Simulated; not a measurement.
**YbSe (rocksalt): zero-pressure volume and bulk modulus with PBE + D3(BJ)-ATM**

One table from this session's results is given with a row withheld; the runs are named, their logs left out.

Program: an electronic-structure code. Level of theory: DFT PBE + D3(BJ)-ATM, scalar-relativistic, plane waves, PAW. These are calculated values, not measurements.

**The system as given**

Symmetry: Fm-3m, No. 225, cubic system. Conventional cell: a = 5.867 Å, b = 5.867 Å, c = 5.867 Å, α = 90.00°, β = 90.00°, γ = 90.00°. Yb (site symmetry m-3m) is surrounded by 6 Se at 2.93 Å. Se (site symmetry m-3m) has 6 Yb at 2.93 Å as nearest neighbours.

As a file:

```
Yb Se
1.0
     0.00000    2.93350    2.93350
     2.93350    0.00000    2.93350
     2.93350    2.93350    0.00000
Yb Se
1 1
Direct
  0.50000 0.50000 0.50000
  0.00000 0.00000 0.00000
```

An earlier run on this cell at PBE gave -0.31 GPa at 25.244 Å³/atom (8×8×8 mesh), a metal on this mesh.

Set-up of the first run:

The input, input.yaml:

```yaml
crystal:
  lattice:
    - [0.0, 2.933499761, 2.933499761]
    - [2.933499761, 0.0, 2.933499761]
    - [2.933499761, 2.933499761, 0.0]
  atoms:
    - { symbol: Yb, position: [0.5, 0.5, 0.5] }
    - { symbol: Se, position: [0.0, 0.0, 0.0] }
basis:
  ecutwfc: 420
  ecutrho_ratio: 4
kpoints:
  mp_grid: { grid: [8, 8, 8] }
hamiltonian:
  xc: pbe
  dispersion: d3bjatm
scf:
  occupations: { method: gaussian, width: 0.05 }
output:
  forces: true
  stress: true
  eigenvalues: true
```

The run is started by

```bash
> dft run input.yaml --threads 4 --pin off --max-ram 6144MiB --backend cpu --events-out ev --progress --plain --runs-dir out
```

Steps of the session up to this table: At the given cell; Stepping to 24.803 Å³/atom; Stepping to 23.968 Å³/atom; Volume × 0.98 of the new zero; Volume × 1.02 of the new zero; Volume × 0.96 of the new zero; Volume × 1.04 of the new zero.

One table of the session follows, with a row left open; its other results are not shown here.

| volume (Å³/atom) | energy (meV/atom) | pressure (GPa) |
| --- | --- | --- |
| 23.009 | 7.34 | 2.54 |
| 23.489 | ? | ? |
| 23.968 | 0.00 | 0.01 |
| 24.447 | 1.64 | -1.07 |
| 24.927 | 6.32 | -2.04 |

**Question.** Estimate the row for volume (Å³/atom) = 23.489.

Worked estimate for «energy (meV/atom)». A straight line through the neighbours (23.009, 7.34) and (23.968, 0.00) gives 7.34 + (0.00 − 7.34) × (23.489 − 23.009) / (23.968 − 23.009) = 3.67; a parabola fitted to 3 rows on both sides gives 1.89.

The run gave: energy (meV/atom): 1.78; pressure (GPa): 1.20. In «energy (meV/atom)» the line misses by +1.89 and the parabola by +0.11.

volume (Å³/atom), energy (meV/atom) and a bar:
```
    23.01        7.3 ##############################
    23.49        1.8 #######
    23.97        0.0 
    24.45        1.6 #######
    24.93        6.3 ##########################
```

Run times: 8 of the runs behind this (inputs of 2 atoms) took 0.83 to 0.93 s of wall time each (median 0.86 s), on 4 threads of Arm Neoverse V1. For example: PBE single point, 0.92 s. The hosts were shared, so the times are rough. The program was a development build.
